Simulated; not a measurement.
MoW: zone-centre modes

Level of theory: DFT PBE, scalar-relativistic, plane waves, PAW. Cutoff 420 eV, 18×18×18 k-points (Γ-centred), Fermi-Dirac smearing of 0.15 eV. No spin polarisation. Phonons by linear response, acoustic sum rule imposed.

Equilibrium structure at this level:
```yaml
crystal:
  lattice:
    - [3.17203, 0.00000, 0.00000]
    - [0.00000, 3.17203, 0.00000]
    - [0.00000, 0.00000, 3.17203]
  atoms:
    - { symbol: Mo, position: [0.00000, 0.00000, 0.00000] }
    - { symbol: W, position: [0.50000, 0.50000, 0.50000] }
```

The cell was found from a structure generator's guess, not taken from experiment. In a metal, frequencies depend on the k mesh and the smearing, soft modes most. Spin–orbit coupling is left out, which matters for heavy elements.

(1) Is this structure stable against zone-centre distortions?

(2) List the optical modes at Γ (i marks imaginary ones).

Results:

(1) Yes, at Γ: no optical mode is imaginary. Strains and other wave vectors aren't tested by this run.

(2)
| frequency (THz) | degeneracy |
| --- | --- |
| 5.40 | 3 |

The PBE phonon run behind this took 3.7 min of wall time on one thread of Intel Xeon at 2.5 GHz (Skylake/Cascade Lake), with a peak memory of 1.2 GiB. Command: `dft run input.yaml --threads 1 --pin off --max-ram 2560MiB --backend cpu --events-out ev --progress --plain --runs-dir out`. The host was shared, and the program was a development build.
